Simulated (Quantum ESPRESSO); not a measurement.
# TiSe (Pm-3m) in Quantum ESPRESSO: single point with PBE

Aim: the single point of TiSe with PBE.

Program: Quantum ESPRESSO 7.5. These are calculated values, not measurements. Logs are shortened: lines on timing, memory, paths and dates and some standing lists are left out, and cuts for length are marked.

### Step 1. Starting point

Symmetry: Pm-3m, No. 221, cubic system. Conventional cell: a = 3.403 Å, b = 3.403 Å, c = 3.403 Å, α = 90.00°, β = 90.00°, γ = 90.00°. Ti (site symmetry m-3m) is surrounded by 8 Se at 2.95 Å. Se (site symmetry m-3m) is surrounded by 8 Ti at 2.95 Å.

The cell comes from a database or a generator and needn't be the stable form of this composition.

### Step 2. Single point, PBE

run.py

```python
import numpy as np
from ase.calculators.espresso import Espresso, EspressoProfile
from ase.io import read

atoms = read('POSCAR')

input_data = {
    'control': {'calculation': 'scf', 'prefix': 'pwscf', 'outdir': './tmp', 'tprnfor': True, 'tstress': True, 'disk_io': 'nowf'},
    'system': {'ecutwfc': 55.0, 'ecutrho': 440.0, 'nbnd': 15, 'occupations': 'smearing', 'smearing': 'fd', 'degauss': 0.00367493},
    'electrons': {'conv_thr': 4e-10, 'electron_maxstep': 120, 'mixing_beta': 0.5},
}
pseudopotentials = {'Ti': 'ti_pbe_v1.4.uspp.F.UPF', 'Se': 'Se_pbe_v1.uspp.F.UPF'}
profile = EspressoProfile(command='pw.x', pseudo_dir='pseudo')
dft = Espresso(profile=profile, input_data=input_data, pseudopotentials=pseudopotentials, kpts=(8, 8, 8), koffset=(0, 0, 0))
atoms.calc = dft

print(f'energy {atoms.get_potential_energy():.8f} eV')
print('forces (eV/A)')
print(np.round(atoms.get_forces(), 6))
print('stress (eV/A^3, Voigt)')
print(np.round(atoms.get_stress(), 8))
print(f'Fermi level {dft.get_fermi_level():.4f} eV')
```

POSCAR

```
TiSe
1.0
    3.4034008100      0.0000000000      0.0000000000
    0.0000000000      3.4034008100      0.0000000000
    0.0000000000      0.0000000000      3.4034008100
Ti Se
1 1
Direct
    0.0000000000      0.0000000000      0.0000000000
    0.5000000000      0.5000000000      0.5000000000
```

Potentials or basis: SSSP 1.3 efficiency PBE.

Run with:

```sh
> OMP_NUM_THREADS=1 python run.py
```

What it wrote:

```text
energy -2217.09185990 eV
forces (eV/A)
[[0. 0. 0.]
 [0. 0. 0.]]
stress (eV/A^3, Voigt)
[ 0.08911087  0.08911087  0.08911087 -0.         -0.         -0.        ]
Fermi level 10.8076 eV
```

espresso.pwi:

```text
&CONTROL
   calculation      = 'scf'
   tstress          = .true.
   tprnfor          = .true.
   outdir           = './tmp'
   prefix           = 'pwscf'
   disk_io          = 'nowf'
   pseudo_dir       = 'pseudo'
/
&SYSTEM
   nbnd             = 15
   ecutwfc          = 55.0
   ecutrho          = 440.0
   occupations      = 'smearing'
   degauss          = 0.00367493
   smearing         = 'fd'
   ntyp             = 2
   nat              = 2
   ibrav            = 0
/
&ELECTRONS
   electron_maxstep = 120
   conv_thr         = 4e-10
   mixing_beta      = 0.5
/
&IONS
/
&CELL
/
&FCP
/
&RISM
/
ATOMIC_SPECIES
Ti 47.867 ti_pbe_v1.4.uspp.F.UPF
Se 78.971 Se_pbe_v1.uspp.F.UPF

K_POINTS automatic
8 8 8  0 0 0

CELL_PARAMETERS angstrom
3.40340081000000 0.00000000000000 0.00000000000000
0.00000000000000 3.40340081000000 0.00000000000000
0.00000000000000 0.00000000000000 3.40340081000000

ATOMIC_POSITIONS angstrom
Ti 0.0000000000 0.0000000000 0.0000000000  
Se 1.7017004050 1.7017004050 1.7017004050
```

espresso.pwo:

```text
This program is part of the open-source Quantum ESPRESSO suite
     for quantum simulation of materials; please cite
         "P. Giannozzi et al., J. Phys.:Condens. Matter 21 395502 (2009);
         "P. Giannozzi et al., J. Phys.:Condens. Matter 29 465901 (2017);
         "P. Giannozzi et al., J. Chem. Phys. 152 154105 (2020);
     in publications or presentations arising from this work. More details at

Warning: card &CELL ignored
Warning: card &FCP ignored
Warning: card &RISM ignored

     Message from routine setup:
     using ibrav=0 with symmetry is DISCOURAGED, use correct ibrav instead

     G-vector sticks info
     --------------------
     sticks:   dense  smooth     PW     G-vecs:    dense   smooth      PW
     Sum        1457     725    221                41755    14771    2517

     Using Slab Decomposition

     bravais-lattice index     =            0
     lattice parameter (alat)  =       6.4315  a.u.
     unit-cell volume          =     266.0332 (a.u.)^3
     number of atoms/cell      =            2
     number of atomic types    =            2
     number of electrons       =        18.00
     number of Kohn-Sham states=           15
     kinetic-energy cutoff     =      55.0000  Ry
     charge density cutoff     =     440.0000  Ry
     scf convergence threshold =      4.0E-10
     mixing beta               =       0.5000
     number of iterations used =            8  plain     mixing
     Exchange-correlation= SLA  PW   PBE  PBE
                           (   1   4   3   4   0   0   0)

     celldm(1)=   6.431495  celldm(2)=   0.000000  celldm(3)=   0.000000
     celldm(4)=   0.000000  celldm(5)=   0.000000  celldm(6)=   0.000000

     crystal axes: (cart. coord. in units of alat)
               a(1) = (   1.000000   0.000000   0.000000 )
               a(2) = (   0.000000   1.000000   0.000000 )
               a(3) = (   0.000000   0.000000   1.000000 )

     reciprocal axes: (cart. coord. in units 2 pi/alat)
               b(1) = (  1.000000  0.000000  0.000000 )
               b(2) = (  0.000000  1.000000  0.000000 )
               b(3) = (  0.000000  0.000000  1.000000 )

     PseudoPot. # 1 for Ti read from file:
     ti_pbe_v1.4.uspp.F.UPF
     Pseudo is Ultrasoft + core correction, Zval = 12.0
     Generated by new atomic code, or converted to UPF format
     Using radial grid of  851 points,  6 beta functions with:
                l(1) =   0
                l(2) =   0
                l(3) =   1
                l(4) =   1
                l(5) =   2
                l(6) =   2
     Q(r) pseudized with  6 coefficients,  rinner =    1.000   1.000   1.000
                                                       1.000   1.000

     PseudoPot. # 2 for Se read from file:
     Se_pbe_v1.uspp.F.UPF
     Pseudo is Ultrasoft + core correction, Zval =  6.0
     Generated by new atomic code, or converted to UPF format
     Using radial grid of  877 points,  6 beta functions with:
                l(1) =   0
                l(2) =   0
                l(3) =   1
                l(4) =   1
                l(5) =   2
                l(6) =   2
     Q(r) pseudized with  8 coefficients,  rinner =    1.300   1.300   1.300
                                                       1.300   1.300

     atomic species   valence    mass     pseudopotential
     Ti               12.00    47.86700     Ti( 1.00)
     Se                6.00    78.97100     Se( 1.00)

     48 Sym. Ops., with inversion, found

   Cartesian axes

     site n.     atom                  positions (alat units)
         1        Ti     tau(   1) = (   0.0000000   0.0000000   0.0000000  )
         2        Se     tau(   2) = (   0.5000000   0.5000000   0.5000000  )

     number of k points=    35  Fermi-Dirac smearing, width (Ry)=  0.0037
                       cart. coord. in units 2pi/alat
        k(    1) = (   0.0000000   0.0000000   0.0000000), wk =   0.0039062
        k(    2) = (   0.0000000   0.0000000   0.1250000), wk =   0.0234375
        k(    3) = (   0.0000000   0.0000000   0.2500000), wk =   0.0234375
        k(    4) = (   0.0000000   0.0000000   0.3750000), wk =   0.0234375
        k(    5) = (   0.0000000   0.0000000  -0.5000000), wk =   0.0117188
        k(    6) = (   0.0000000   0.1250000   0.1250000), wk =   0.0468750
[... 27 lines left out ...]
        k(   34) = (   0.3750000  -0.5000000  -0.5000000), wk =   0.0234375
        k(   35) = (  -0.5000000  -0.5000000  -0.5000000), wk =   0.0039062

     Dense  grid:    41755 G-vectors     FFT dimensions: (  45,  45,  45)

     Smooth grid:    14771 G-vectors     FFT dimensions: (  32,  32,  32)

     Check: negative core charge=   -0.000002

     Initial potential from superposition of free atoms

     starting charge      16.9999, renormalised to      18.0000

     negative rho (up, down):  1.318E-03 0.000E+00
     Starting wfcs are   14 randomized atomic wfcs +    1 random wfcs

     Self-consistent Calculation

     iteration #  1     ecut=    55.00 Ry     beta= 0.50
     Davidson diagonalization with overlap
     ethr =  1.00E-02,  avg # of iterations =  4.2

     negative rho (up, down):  1.222E-03 0.000E+00

     total energy              =    -162.88689476 Ry
     estimated scf accuracy    <       0.19332389 Ry

     iteration #  2     ecut=    55.00 Ry     beta= 0.50
     Davidson diagonalization with overlap
     ethr =  1.07E-03,  avg # of iterations =  3.0

     negative rho (up, down):  6.862E-04 0.000E+00

     total energy              =    -162.89243149 Ry
     estimated scf accuracy    <       0.28405542 Ry
[... 64 lines left out ...]
     iteration # 10     ecut=    55.00 Ry     beta= 0.50
     Davidson diagonalization with overlap
     ethr =  1.16E-11,  avg # of iterations =  4.9

     negative rho (up, down):  4.738E-04 0.000E+00

     total energy              =    -162.95326036 Ry
     estimated scf accuracy    <          6.7E-10 Ry

     iteration # 11     ecut=    55.00 Ry     beta= 0.50
     Davidson diagonalization with overlap
     ethr =  3.73E-12,  avg # of iterations =  1.8

     negative rho (up, down):  4.738E-04 0.000E+00

     End of self-consistent calculation

          k = 0.0000 0.0000 0.0000 (  1839 PWs)   bands (ev):

   -46.9093 -23.1119 -23.1119 -23.1119  -3.9987   9.1184   9.1184   9.1184
     9.4581   9.4581  11.8124  11.8124  11.8124  12.1606  18.3045

          k = 0.0000 0.0000 0.1250 (  1839 PWs)   bands (ev):

   -46.9085 -23.1234 -23.1108 -23.1108  -3.8766   7.6078   9.0233   9.0233
     9.5354  10.1696  11.8315  12.0126  12.0126  13.0395  18.1302

          k = 0.0000 0.0000 0.2500 (  1835 PWs)   bands (ev):

   -46.9065 -23.1513 -23.1083 -23.1083  -3.5521   5.8053   8.8202   8.8202
     9.7344  10.9314  11.8782  12.5219  12.5219  14.1612  17.6799

          k = 0.0000 0.0000 0.3750 (  1819 PWs)   bands (ev):

   -46.9046 -23.1790 -23.1058 -23.1058  -3.1703   4.4567   8.6429   8.6429
     9.9550  11.8091  11.9257  13.1203  13.1203  14.7076  17.1908
[... 38 lines left out ...]
   -46.9010 -23.1847 -23.1420 -23.1016  -2.7108   4.6133   6.9360   9.1484
    10.0803  11.4537  11.8633  12.2274  12.5912  14.9292  17.0725

          k = 0.0000 0.3750 0.3750 (  1830 PWs)   bands (ev):

   -46.8999 -23.1704 -23.1692 -23.1003  -2.6034   5.4709   5.8629   9.5697
     9.8897  11.1587  11.5220  12.1322  12.2008  14.4361  17.9253

          k = 0.0000 0.3750-0.5000 (  1820 PWs)   bands (ev):

   -46.8991 -23.1807 -23.1682 -23.0993  -2.4874   5.2516   5.9721   9.6468
     9.8109  11.1623  11.4506  11.7414  12.3246  14.1818  18.3204

          k = 0.0000-0.5000-0.5000 (  1852 PWs)   bands (ev):

   -46.8983 -23.1791 -23.1791 -23.0984  -2.3864   5.5999   5.5999   9.2924
    10.4222  11.0515  11.0515  11.3156  12.4195  14.0190  19.5855

          k = 0.1250 0.1250 0.1250 (  1833 PWs)   bands (ev):

   -46.9069 -23.1223 -23.1206 -23.1206  -3.6454   7.5405   7.8526   7.8526
    10.4951  10.4951  11.9472  11.9818  11.9818  14.7236  18.8640

          k = 0.1250 0.1250 0.2500 (  1850 PWs)   bands (ev):

   -46.9049 -23.1486 -23.1190 -23.1180  -3.3449   6.0379   7.8979   7.9891
    10.2897  11.1252  11.6642  12.1675  12.5531  15.6244  18.8768

          k = 0.1250 0.1250 0.3750 (  1836 PWs)   bands (ev):

   -46.9030 -23.1759 -23.1163 -23.1153  -2.9951   4.7702   7.9249   8.2942
    10.2047  11.4639  11.8294  12.2385  13.1254  15.9794  17.4362
[... 18 lines left out ...]
   -46.9002 -23.1832 -23.1409 -23.1123  -2.6213   4.7379   6.9416   8.5579
    10.2443  11.2277  11.4071  12.3226  13.1475  15.1006  17.3867

          k = 0.1250 0.3750 0.3750 (  1823 PWs)   bands (ev):

   -46.8991 -23.1690 -23.1679 -23.1109  -2.5058   5.5659   5.8675   8.6863
    10.0940  11.1878  11.2924  12.2836  12.7204  14.5504  17.6285

          k = 0.1250 0.3750-0.5000 (  1824 PWs)   bands (ev):

   -46.8983 -23.1793 -23.1669 -23.1099  -2.3871   5.3030   5.9741   8.8624
     9.8602  11.1771  11.1834  12.3671  12.6395  14.2444  18.0057

          k = 0.1250-0.5000-0.5000 (  1828 PWs)   bands (ev):

   -46.8975 -23.1777 -23.1777 -23.1089  -2.2808   5.5965   5.5965   9.0067
     9.5672  11.1735  11.1735  12.3410  12.4257  14.0078  18.3070

          k = 0.2500 0.2500 0.2500 (  1824 PWs)   bands (ev):

   -46.9011 -23.1444 -23.1413 -23.1413  -2.8180   6.5781   6.7027   6.7027
    10.8178  10.8178  11.5736  12.5913  12.5913  15.5338  18.2350

          k = 0.2500 0.2500 0.3750 (  1835 PWs)   bands (ev):

   -46.8991 -23.1687 -23.1402 -23.1384  -2.5240   5.4992   6.7461   7.2150
    10.6832  11.0164  11.2963  12.4332  13.1418  15.2884  16.8259

          k = 0.2500 0.2500-0.5000 (  1816 PWs)   bands (ev):

   -46.8983 -23.1795 -23.1389 -23.1371  -2.3878   5.0600   6.7621   7.5292
    10.6493  10.8610  11.2567  12.4382  13.4351  15.2971  16.2210

          k = 0.2500 0.3750 0.3750 (  1826 PWs)   bands (ev):

   -46.8972 -23.1657 -23.1646 -23.1364  -2.2494   5.7943   5.8758   7.2020
    10.6099  11.2042  11.2854  12.5363  13.1386  14.7888  16.2633

          k = 0.2500 0.3750-0.5000 (  1820 PWs)   bands (ev):

   -46.8964 -23.1758 -23.1637 -23.1352  -2.1229   5.4212   5.9713   7.3071
    10.4720  11.2633  11.4100  12.4748  13.2928  14.3995  16.2192

          k = 0.2500-0.5000-0.5000 (  1820 PWs)   bands (ev):

   -46.8956 -23.1743 -23.1743 -23.1340  -2.0012   5.5861   5.5861   7.3035
    10.3512  11.5598  11.5598  12.4406  13.1103  13.9306  16.4054

          k = 0.3750 0.3750 0.3750 (  1827 PWs)   bands (ev):

   -46.8953 -23.1628 -23.1614 -23.1614  -1.9548   5.8801   5.8801   6.1854
    11.1840  11.4169  11.4169  13.0044  13.0044  14.8604  15.3274

          k = 0.3750 0.3750-0.5000 (  1836 PWs)   bands (ev):

   -46.8945 -23.1723 -23.1609 -23.1600  -1.8179   5.5302   5.8806   6.1916
    11.3291  11.4788  11.8864  12.5958  13.5150  14.4132  14.7019

          k = 0.3750-0.5000-0.5000 (  1828 PWs)   bands (ev):

   -46.8938 -23.1709 -23.1709 -23.1591  -1.6756   5.5725   5.5725   6.0421
    11.4970  12.2477  12.2477  12.4557  13.4553  13.6296  14.7173

          k =-0.5000-0.5000-0.5000 (  1856 PWs)   bands (ev):

   -46.8930 -23.1695 -23.1695 -23.1695  -1.5221   5.5660   5.5660   5.5660
    12.4619  12.4619  13.0701  13.0701  13.5515  13.5515  13.5515

     the Fermi energy is    10.8076 ev

!    total energy              =    -162.95326036 Ry
     estimated scf accuracy    <          1.5E-11 Ry
     smearing contrib. (-TS)   =      -0.00053309 Ry
     internal energy E=F+TS    =    -162.95272727 Ry

     The total energy is F=E-TS. E is the sum of the following terms:
     one-electron contribution =     -48.57792216 Ry
     hartree contribution      =      30.68904863 Ry
     xc contribution           =     -47.70044372 Ry
     ewald contribution        =     -97.36341003 Ry

     convergence has been achieved in  11 iterations

     negative rho (up, down):  4.738E-04 0.000E+00

     Forces acting on atoms (cartesian axes, Ry/au):

     atom    1 type  1   force =     0.00000000    0.00000000    0.00000000
     atom    2 type  2   force =     0.00000000    0.00000000    0.00000000

     Total force =     0.000000     Total SCF correction =     0.000000

     Computing stress (Cartesian axis) and pressure

     negative rho (up, down):  4.738E-04 0.000E+00
          total   stress  (Ry/bohr**3)                   (kbar)     P=     -142.77
  -0.00097054   0.00000000   0.00000000         -142.77        0.00        0.00
   0.00000000  -0.00097054   0.00000000            0.00     -142.77        0.00
   0.00000000   0.00000000  -0.00097054            0.00        0.00     -142.77

=------------------------------------------------------------------------------=
   JOB DONE.
=------------------------------------------------------------------------------=
```

It took 33 s on 1 thread of AMD EPYC (Zen 3), shared host; peak memory 0.19 GiB.

What came out:

| Quantity | Value |
| --- | --- |
| Free energy | -2217.0921 eV |
| Pressure | -14.3 GPa |
| Band gap on the k mesh | none (metal or under the smearing width) |

### Step 3. For comparison

An earlier run on the cell as given: functional PBE; potentials or basis SSSP 1.3 efficiency PBE; cutoff 748 eV; density cutoff 5987 eV; k mesh 8 × 8 × 8; occupations fermi-dirac, width 0.05 eV; no spin polarisation.

* Pressure: -14.3 GPa
* Band gap on the k mesh: none (metal or under the smearing width)
